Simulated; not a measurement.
Theory: DFT PBE, scalar-relativistic, plane waves, PAW. Settings: cutoff 420 eV, Γ-centred meshes spaced at most about 0.3 Å⁻¹, and about 0.25 Å⁻¹ or finer for metals (2π included), Gaussian smearing. No spin polarisation.

Each guess is relaxed in cell and atoms at zero pressure, on a coarse mesh first where it starts far from rest and then on a converged one. The steps can't lower the symmetry of the start, but it can rise. Energies are static (0 K, no zero-point motion).

Two unrelaxed guesses for Sn2As:

A.

Space group P6/mmm (No. 191). a = 4.879 Å, b = 4.879 Å, c = 3.637 Å, α = 90.00°, β = 90.00°, γ = 120.00°
```
atom  site  symmetry       x       y       z
  Sn    2d      -6m2  0.3333  0.6667  0.5000
  As    1a     6/mmm  0.0000  0.0000  0.0000
```

B.

Space group P4/mmm (No. 123). a = 3.835 Å, b = 3.835 Å, c = 5.620 Å, α = 90.00°, β = 90.00°, γ = 90.00°
```
atom  site  symmetry       x       y       z
  Sn    2f      mmm. 0.0000  0.5000  0.0000
  As    1c     4/mmm  0.5000  0.5000  0.0000
```

**Question.** Which guess leads to the lower structure, and by how much?

**Answer.** A ends lower, by 30 meV/atom. A: P6/mmm at 25.0 Å³/atom → P6/mmm at 25.0 Å³/atom; B: P4/mmm at 27.6 Å³/atom → P4/mmm at 31.8 Å³/atom. Counting As atoms around Sn (those within 1.25 times the shortest such distance or 1.15 times the sum of covalent radii, 1.27 where that leaves under three; the shortest distance is added where it exceeds 1.18 times the sum of covalent radii), the end of A has Sn 6 from 3.4 Å and the end of B has Sn 2. End of A. Conventional cell: a = 5.275 Å, c = 3.111 Å. Sn is surrounded by 5 Sn at 3.05–3.11 Å and 6 As at 3.42 Å; As is surrounded by 2 As at 3.11 Å and 12 Sn at 3.42 Å. End of B. Conventional cell: a = 5.706 Å, c = 2.927 Å. Around Sn lie 2 As at 2.85 Å and 2 Sn at 2.93 Å; As is surrounded by 4 Sn at 2.85 Å and 2 As at 2.93 Å.

Ends held by symmetry can be saddle points. Neither end is the lowest form computed: that has the anti-cadmium iodide type, space group P-3m1 (No. 164) and lies 280 meV/atom below the better end. Even the lowest of the cells shown lies +0.27 eV/atom against the elements. The k mesh leaves some 4 meV/atom of noise in the energy of each metallic cell. In P4/mmm, P6/mmm an odd number of electrons in the primitive cell allows no gap without spin; a larger cell or a magnetic state could open one. Some types were kept out of the candidates beforehand, so the set may lack a known form.
